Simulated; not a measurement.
Computed with DFT PBE, scalar-relativistic, plane waves, PAW. Cutoff 420 eV, Γ-centred meshes of about 0.25 Å⁻¹ or finer for metals and 0.3 Å⁻¹ for insulators (2π included), Gaussian smearing. No spin polarisation.

Temperature and zero-point effects are left out.

Two relaxed structures of TaSi5B2:

1.

Space group P3m1 (No. 156). a = 2.996 Å, b = 2.996 Å, c = 13.577 Å, α = 90.00°, β = 90.00°, γ = 120.00°
```csv
atom,site,symmetry,x,y,z
Ta,1a,3m.,0.0000,0.0000,0.0118
Si,1a,3m.,0.0000,0.0000,0.2816
Si,1b,3m.,0.3333,0.6667,0.4270
Si,1a,3m.,0.0000,0.0000,0.7107
Si,1b,3m.,0.3333,0.6667,0.8558
Si,1c,3m.,0.6667,0.3333,0.5701
B,1b,3m.,0.3333,0.6667,0.1369
B,1c,3m.,0.6667,0.3333,0.1361
```

2.

Space group C2 (No. 5). a = 6.379 Å, b = 6.393 Å, c = 5.411 Å, α = 90.00°, β = 91.06°, γ = 90.00°
```tsv
atom	site	symmetry	x	y	z
Ta	2a	2	0.5000	0.3708	0.0000
Si	2b	2	0.5000	0.3871	0.5000
Si	2a	2	0.5000	0.9231	0.0000
Si	2b	2	0.5000	0.8991	0.5000
Si	4c	1	0.7603	0.1442	0.6770
B	4c	1	0.7797	0.1553	0.0568
```

Question: Which would you expect to be lower, and how large is the difference?

Answer: Cell 1 is lower, by 141 meV/atom. Cell 1 has space group P3m1 (No. 156), 13.2 Å³/atom and no gap on its mesh; cell 2 has space group C2 (No. 5), 13.8 Å³/atom and no gap. Counting Si or Ta atoms around B (for each partner element, those within 1.25 times its shortest distance or 1.15 times the sum of covalent radii, where it is the nearest in units of that sum or under 1.3; a plus sign parts groups by distance over the sum of covalent radii), cell 1 has B 3 and cell 2 has B 2+3. Cell 1 holds B–B nets (shortest 1.73 Å); cell 2 holds Si–Si nets (shortest 2.44 Å). The denser one is the lower, and pressure would at first widen the difference. Even the lower one lies +0.25 eV/atom against the reference forms of the elements (uncorrected), so neither is stable at this level. In cell 1, Ta has 6 B at 2.42 Å, 3 Si at 2.73 Å and 6 Ta at 3.00 Å; Si on its first site is surrounded by 6 B at 2.62–2.63 Å, 3 Si at 2.62 Å and 6 Si at 3.00 Å; B on its first site is surrounded by 3 B at 1.73 Å, 3 Ta at 2.42 Å and 3 Si at 2.62 Å; 5 more sites not described. In cell 2, Ta is surrounded by 4 B at 2.27–2.32 Å and 7 Si at 2.71–2.89 Å; Si on a site of symmetry 2 has 4 Si at 2.45 Å and 2 Ta at 2.71 Å; B has 1 Si at 2.06 Å, 2 Si at 2.24–2.34 Å and 2 Ta at 2.27–2.32 Å; 3 more sites not described. Both come from trial cells of a structure search, whose lowest cell (R3m, 13.4 Å³/atom) lies 98 meV/atom below the lower of the two.

Spin–orbit coupling, which can matter for Ta, is left out. With atoms moved at random, cell 1 (by 98 meV/atom) fell into a lower structure. Cell 2 had no clear such test and can be a saddle point. Some candidate types were left out of the draw beforehand, so a known form may be missing.

Run times: 3 of the runs behind this (PBE cell relaxation; inputs of 8 atoms) took 1.8 to 4.8 min of wall time each, on one thread of Intel Xeon Platinum 8488C (Sapphire Rapids). Launch command: `dft run input.yaml --threads 1 --pin off --max-ram 2560MiB --backend cpu --events-out ev --progress --plain --runs-dir out`. The hosts were shared, so the times are rough. The program was a development build.
